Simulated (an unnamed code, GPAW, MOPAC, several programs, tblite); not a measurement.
# Many methods on one cell: TiSi2N4 (MoSi2N4-type monolayer)

TiSi2N4 (MoSi2N4-type monolayer), relaxed with r2SCAN in the unnamed code, was computed with several methods. In-plane lattice: a = 2.933 Å, b = 2.933 Å, γ = 120.0°; thickness between the outer nuclei 6.71 Å. Ti has 6 N at 2.03 Å and 6 Ti at 2.93 Å; N has 1 Si at 1.74 Å and 3 Ti at 2.03 Å; Si has 4 N at 1.74–1.76 Å; N has 3 Si at 1.76 Å. These are computed values for a spin-unpolarised cell that may be hypothetical; none is a measurement.

```cif
data_structure
_symmetry_space_group_name_H-M 'P 1'
_symmetry_Int_Tables_number 1
_cell_length_a 2.9328
_cell_length_b 2.9328
_cell_length_c 37.6528
_cell_angle_alpha 90.000
_cell_angle_beta 90.000
_cell_angle_gamma 120.000
_cell_volume 280.48
loop_
_atom_site_label
_atom_site_type_symbol
_atom_site_fract_x
_atom_site_fract_y
_atom_site_fract_z
_atom_site_occupancy
Ti1 Ti 0.00000 0.00000 0.34526 1
N1 N 0.33333 0.66667 0.37513 1
N2 N 0.66667 0.33333 0.31539 1
Si1 Si 0.33333 0.66667 0.42128 1
Si2 Si 0.66667 0.33333 0.26924 1
N3 N 0.66667 0.33333 0.43434 1
N4 N 0.33333 0.66667 0.25618 1
```
Two periodic directions, a and b.

Gaps and times are for a single point on this cell. Times are rough, from shared hosts (Arm Neoverse V1), and each method has its own mesh and cell size. PM6 (MOPAC), PM7 (MOPAC), GFN1-xTB (tblite), GFN2-xTB (tblite) treat a cluster of cells at its zone centre, which samples few k points: where these miss a band edge, the gap comes out too large for that reason alone. Gaps from k meshes are read at a limited set of points (mesh, symmetry points, PBE's band edges), so each method's own least gap may be somewhat smaller. xTB and the PM methods were fitted mostly to molecules, and can miss a solid's gap by electronvolts. GLLB-SC's gap includes the derivative discontinuity. d marks a direct gap, i an indirect one (no mark: not told apart).

| method | kind | gap (eV) | atoms computed | processor time |
| --- | --- | --- | --- | --- |
| light PBE (260 eV, its own mesh) | light plane-wave | 0.59 i | 7 | 4.2 s |
| GFN1-xTB (tblite) | tight binding | 0.59 | 112 | – |
| GFN2-xTB (tblite) | tight binding | 1.50 | 112 | – |
| PBE | semilocal | 0.62 i | 7 | 15 s |
| r2SCAN | semilocal | 0.93 i | 7 | 39 s |
| PM7 (MOPAC) | semi-empirical | 5.40 | 112 | – |
| PM6 (MOPAC) | semi-empirical | 8.24 | 112 | – |
| GLLB-SC (GPAW) | model potential | 1.72 | 7 | – |

Against r2SCAN (0.93 eV) the nearest gap at the points sampled is that of PBE (-0.31 eV) and the farthest that of PM6 (MOPAC) (+7.31 eV). r2SCAN is only a yardstick of convenience: semilocal gaps usually lie below measured ones, which GLLB-SC and hybrids aim to mend.
